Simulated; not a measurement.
Wurtzite GaSb was relaxed with 5 functionals in a plane-wave code, cell and atoms free, the symmetry of the start kept (meshes: PBE 6×6×4, r2SCAN 6×6×4, PBEsol 6×6×4, LDA 6×6×4, HSE06 6×6×2). No spin polarisation and no zero-point or thermal motion; the cell was built from a prototype and may be hypothetical.

The LDA result:
```
Ga Sb
1.0
     4.26493    0.00000    0.00000
    -2.13247    3.69354    0.00000
     0.00000    0.00000    7.01522
Ga Sb
2 2
Direct
  0.33333 0.66667 0.00035
  0.66667 0.33333 0.50035
  0.33333 0.66667 0.37465
  0.66667 0.33333 0.87465
```

Space group P6_3mc (No. 186), hexagonal; a = 4.265 Å, c = 7.015 Å in the conventional setting, 27.63 Å³ an atom. Ga is surrounded by 4 Sb at 2.62–2.63 Å; Sb is surrounded by 4 Ga at 2.62–2.63 Å.

Question: What lattice does PBEsol give?

Answer: a = 4.309 Å, c = 7.095 Å; the volume differs by +3.3 % from LDA's. Ga is surrounded by 4 Sb at 2.64–2.65 Å; Sb is surrounded by 4 Ga at 2.64–2.65 Å.

Question: How does the cell change with PBE?

Answer: a = 4.384 Å, c = 7.216 Å; the volume differs by +8.7 % from LDA's. Ga has 4 Sb at 2.69–2.70 Å; Sb has 4 Ga at 2.69–2.70 Å.

Question: Held at the r2SCAN cell, what mean stress do LDA and PBE find, and does its sign point to their own minimum?

Answer: Yes. LDA -2.11 GPa, and its relaxed volume is -4.1 % from r2SCAN's; PBE +1.92 GPa, and its relaxed volume is +4.2 % from r2SCAN's. Compression counts positive, so a positive stress asks for a larger cell.

Wall-clock times with 4 atoms in the input: LDA single point, 23 s; PBEsol relaxation, 29 s; PBE relaxation, 29 s; LDA relaxation, 33 s; PBE band structure, 33 s; r2SCAN relaxation, 70 s; HSE06 relaxation, 5.9 min. They ran on 2 threads of Arm Neoverse N1. Each time covers all that its run computed. The hosts were shared with other jobs. The program was a development build.
